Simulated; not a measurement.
Si started on a Ga site in zincblende GaP, 64 atoms, charge +1

All numbers come from an electronic-structure code (PAW, plane waves, no spin–orbit coupling) at the single k point (¼, ¼, ¼) without its symmetry partners. The atoms were relaxed with PBEsol in a fixed cell; other functionals are single points on those atoms unless said otherwise. The valence top and gap of the host come from its small cell on a dense mesh, with the band extrema sought between the mesh points, lined up by the mean potential, PBEsol gap 1.45 eV, HSE06 gap 2.24 eV. The charge correction uses an assumed dielectric constant of 11.1.

Relaxed structure:

```
CELL_PARAMETERS angstrom
10.87698 0.00000 0.00000
0.00000 10.87698 0.00000
0.00000 0.00000 10.87698
ATOMIC_POSITIONS crystal
Ga 0.00009 0.99965 0.99972
Ga 0.00029 0.99962 0.49957
Ga 0.00029 0.49943 0.99985
Ga 0.00002 0.49962 0.49963
Ga 0.49999 0.99970 0.99989
Ga 0.49998 0.99972 0.49965
Ga 0.49991 0.49960 0.99951
Ga 0.24982 0.24926 0.99941
Ga 0.25000 0.24954 0.49738
Ga 0.24986 0.74995 0.00019
Ga 0.25037 0.74951 0.50230
Ga 0.75050 0.24943 0.00012
Ga 0.75012 0.24979 0.50213
Ga 0.75053 0.74999 0.99961
Ga 0.75013 0.74971 0.49751
Ga 0.24975 0.99904 0.24932
Ga 0.24988 0.00004 0.75026
Ga 0.25023 0.49717 0.24990
Ga 0.25017 0.50218 0.74948
Ga 0.75052 0.99987 0.24952
Ga 0.75053 0.99959 0.75004
Ga 0.74987 0.50204 0.24975
Ga 0.75017 0.49739 0.74982
Ga 0.99971 0.24911 0.24930
Ga 0.00050 0.24947 0.75019
Ga 0.00042 0.74987 0.24958
Ga 0.99996 0.75008 0.75023
Ga 0.49789 0.24968 0.24985
Ga 0.50259 0.24981 0.74958
Ga 0.50264 0.74933 0.24997
Ga 0.49782 0.74989 0.74986
Si 0.50014 0.49960 0.49997
P 0.12498 0.12433 0.12451
P 0.12590 0.12540 0.62473
P 0.12601 0.62442 0.12569
P 0.12413 0.62467 0.62463
P 0.62508 0.12544 0.12562
P 0.62508 0.12384 0.62459
P 0.62498 0.62450 0.12372
P 0.62138 0.62104 0.62120
P 0.37499 0.37438 0.12392
P 0.37840 0.37799 0.62108
P 0.37527 0.87344 0.12561
P 0.37500 0.87541 0.62484
P 0.87411 0.37464 0.12557
P 0.87578 0.37458 0.62482
P 0.87522 0.87462 0.12468
P 0.87431 0.87381 0.62470
P 0.37480 0.12378 0.37440
P 0.37526 0.12546 0.87374
P 0.37860 0.62089 0.37833
P 0.37493 0.62476 0.87525
P 0.87413 0.12533 0.37478
P 0.87516 0.12460 0.87479
P 0.87556 0.62461 0.37460
P 0.87438 0.62452 0.87400
P 0.12416 0.37431 0.37450
P 0.12607 0.37470 0.87372
P 0.12598 0.87343 0.37480
P 0.12509 0.87468 0.87489
P 0.62151 0.37811 0.37828
P 0.62516 0.37455 0.87535
P 0.62510 0.87525 0.37470
P 0.62517 0.87390 0.87395
```

Chemical potentials μ are those of reference phases of the elements at zero temperature by the same functional (the usual solids, diamond for C, grey Sn, and the molecules H2, N2, O2, F2, Cl2, Br2 and S8).

```
functional  E(defect) − E(host) − Σ nμ + q·E_VBM (eV)  monopole (eV)  alignment (eV)  formation energy at E_F = VBM (eV)  moment (μB)              wall time, shared host
    PBEsol                                      -0.07           0.17           -0.04                                0.06  0 (no spin)  4.1 s on NVIDIA GB200 (relaxation)
     HSE06                                      -0.34           0.17           -0.04                               -0.21  0 (no spin)                22 s on NVIDIA GB200
```

Problem. How does the monopole term follow by hand for this cubic cell?

Solution. q²·α·e²/(4πε₀)/(2εL) with the Madelung constant α = 2.837 and e²/4πε₀ = 14.40 eV·Å: 1 × 2.837 × 14.40 / (2 × 11.1 × 10.877) = 0.17 eV.

HSE06 one-electron levels near the gap (the ten most localised at most), from the host's valence top, not corrected for the charge's images:

| level (eV) | spin | filling | atoms sharing it | element of the atom with most weight |
| --- | --- | --- | --- | --- |
| -0.29 | both | 2.00 | 50.5 | spread |
| -0.28 | both | 2.00 | 50.5 | spread |
| 2.44 | both | 0.00 | 36.2 | spread |
| 2.52 | both | 0.00 | 51.6 | spread |
| 2.52 | both | 0.00 | 51.9 | spread |

All elements are taken at their own reference at once; growth conditions shift these energies, within the limits that competing phases set.

One k point and a cell of this size can leave errors of several tenths of an eV in such numbers.
